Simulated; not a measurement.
The elements of this relaxed trial crystal are hidden behind letters.

```
lattice vectors (Å)
   4.7779    0.0000    0.0000
  -2.3889    4.1378    0.0000
   0.0000    0.0000    4.3623
fractional positions
X 0.3333 0.6667 0.5000
Z 0.0000 0.0000 0.0000
```

Level of theory: DFT PBE, scalar-relativistic, plane waves, PAW. The final run on the 2-atom cell used 420 eV, a Γ-centred 6×6×6 mesh, 0.02 eV smearing and no spin polarisation.

```
Space group                              : P-6m2 (No. 187)
Conventional cell                        : a = 4.778 Å, c = 4.362 Å
Volume per atom                          : 43.12 Å³
Density                                  : 3.18 g/cm³
Formation energy                         : −1.726 eV/atom
Gap on the 6×6×6 mesh of the 2-atom cell : 3.95 eV
```

Energies are uncorrected and count from the elements' standard states at the same level.

Question: X is an s-block element of period 5 and Z is a p-block element of period 4. Which elements are they?

Answer: X = Rb, Z = Br, so the formula is RbBr, here in the tungsten carbide type. Density times volume gives a mean mass of 3.18 × 43.12/1.6605 = 82.6 u per atom, and this set has 82.7 u. Among the elements that the hints allow, noble gases aside, only these give it. Rb has 6 Br at 3.52 Å; Br has 6 Rb at 3.52 Å.

Kohn–Sham gaps at this level usually fall short of measured ones. A later test with randomly moved atoms came back to the same energy, though modes that don't fit the test's cell weren't probed. Another cell of the same search, in Fm-3m, lies 44 meV/atom lower, so this cell isn't the stable form at this level.

Run times: 3 of the runs behind this (PBE cell relaxation; inputs of 2 to 8 atoms) took 7.9 s to 14 min of wall time each, on one thread of Arm Neoverse N1. Launch command: `dft run input.yaml --threads 1 --pin off --max-ram 2560MiB --backend cpu --events-out ev --progress --plain --runs-dir out`. The hosts were shared, and the program was a development build.
